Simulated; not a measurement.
Li3Sb in the BiF3-type structure, relaxed with r2SCAN: it is cubic, Fm-3m (No. 225); a = 6.543 Å in the conventional setting, 17.51 Å³ an atom. Around Li lie 4 Li at 2.83 Å and 4 Sb at 2.83 Å; around Li lie 8 Li at 2.83 Å and 6 Sb at 3.27 Å; around Sb lie 14 Li at 2.83–3.27 Å. One-shot G0W0@PBE in a PAW code on a 4×4×4 mesh (contour deformation, no spin-orbit coupling), from a PBE gap of 0.701 eV over the mesh points (the G0W0 gap is indirect on the mesh); the number N of bands summed and the screening cutoff rise together. Spin-unpolarised throughout. Whether this structure exists isn't addressed.

```csv
N,cutoff (eV),1000/N,G0W0 gap (eV)
125,80,8.000,1.218
275,140,3.636,1.322
```

Problem. Lay a straight line in 1000/N through these rows.

Solution. The slope is -0.0238 eV per unit of 1000/N and the intercept 1.409 eV.

Problem. Predict the gap at N = 495 (210 eV).

Solution. 1.409 + (-0.0238) × 2.020 = 1.361 eV; the run gives 1.376 eV, +0.015 eV from the line.

Problem. With that run's result added, what limit do the last two rows suggest?

Solution. Their slope is (1.376 − 1.322)/(2.020 − 3.636) = -0.0334, which meets 1/N = 0 at 1.44 eV, against 1.409 eV from the first line. The slope steepens, so 1/N isn't yet asymptotic and the true limit probably lies higher still; the k mesh isn't extrapolated.

Spin-orbit coupling is left out, which matters wherever the heavy atoms make up the band edges.

Run times: 3 timed runs behind this (inputs of 4 atoms) took 10 s to 3.4 min of wall time each, on 2 threads (processor not recorded). Launch command: `dft run input.yaml --threads 2 --pin off --max-ram 3686MiB --backend cpu --events-out ev --progress --plain --runs-dir out`. The program was a development build.
